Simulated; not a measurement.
Method: DFT PBE, scalar-relativistic, plane waves, PAW. Settings: cutoff 420 eV, Γ-centred meshes spaced at most about 0.3 Å⁻¹, and about 0.25 Å⁻¹ or finer for metals (2π included), Gaussian smearing. No spin polarisation in the final relaxations.

Temperature and zero-point effects are left out.

Two relaxed structures of BiSb₂O₂:

A.

```cif
data_structure
_symmetry_space_group_name_H-M 'P4/mmm'
_symmetry_Int_Tables_number 123
_cell_length_a 4.1667
_cell_length_b 4.1667
_cell_length_c 8.9626
_cell_angle_alpha 90.000
_cell_angle_beta 90.000
_cell_angle_gamma 90.000
_cell_volume 155.60
loop_
_atom_site_label
_atom_site_type_symbol
_atom_site_symmetry_multiplicity
_atom_site_Wyckoff_symbol
_atom_site_fract_x
_atom_site_fract_y
_atom_site_fract_z
_atom_site_occupancy
Sb1 Sb 2 g 0.00000 0.00000 0.34989 1
Bi1 Bi 1 c 0.50000 0.50000 0.00000 1
O1 O 2 f 0.00000 0.50000 0.00000 1
```

B.

```cif
data_structure
_symmetry_space_group_name_H-M 'P-3m1'
_symmetry_Int_Tables_number 164
_cell_length_a 3.8211
_cell_length_b 3.8211
_cell_length_c 8.2946
_cell_angle_alpha 90.000
_cell_angle_beta 90.000
_cell_angle_gamma 120.000
_cell_volume 104.88
loop_
_atom_site_label
_atom_site_type_symbol
_atom_site_symmetry_multiplicity
_atom_site_Wyckoff_symbol
_atom_site_fract_x
_atom_site_fract_y
_atom_site_fract_z
_atom_site_occupancy
Sb1 Sb 2 d 0.33333 0.66667 0.31859 1
Bi1 Bi 1 a 0.00000 0.00000 0.00000 1
O1 O 2 d 0.33333 0.66667 0.59853 1
```

**Question.** Which is lower in energy, and by how much?

**Answer.** B is lower, by 0.68 eV/atom. A has space group P4/mmm (No. 123), 31.1 Å³/atom and no gap on its mesh; B has space group P-3m1 (No. 164), 21.0 Å³/atom and no gap. The shortest distance is 2.08 Å (Bi–O) in A and 2.31 Å (Sb–O) in B. A holds Sb–Sb pairs (shortest 2.69 Å); in B the shortest Sb–Sb distance is 3.73 Å. In A, Sb is surrounded by 1 Sb at 2.69 Å; Bi has 4 O at 2.08 Å; around O lie 2 Bi at 2.08 Å. In B, Sb is surrounded by 4 O at 2.31–2.32 Å and 3 Bi at 3.44 Å; around Bi lie 6 Sb at 3.44 Å and 6 Bi at 3.82 Å; around O lie 4 Sb at 2.31–2.32 Å and 3 O at 2.75 Å. Both come from invented guesses. A third cell relaxed alike, in I4/mmm, lies 105 meV/atom below the lower of the two.

No dispersion correction is applied, so the spacing and binding between layers, chains or molecules are poorly described (P4/mmm), and this can change margins and order among such cells. These runs have no spin–orbit coupling, which can matter for Bi and Sb. In P4/mmm, P-3m1 an odd number of electrons in the primitive cell allows no gap without spin; a larger cell or a magnetic state could open one. A magnetic state wasn't ruled out in cells without spin, among them P4/mmm. Cells relaxed within their symmetry can be saddle points.

Timing: 3 of the runs behind this (PBE cell relaxation; inputs of 5 atoms) took 3.1 to 12 min of wall time each, on one thread of Intel Xeon at 2.5 GHz (Skylake/Cascade Lake). Launch command: `dft run input.yaml --threads 1 --pin off --max-ram 2560MiB --backend cpu --events-out ev --progress --plain --runs-dir out`. The hosts were shared, so the times are rough. The program was a development build.
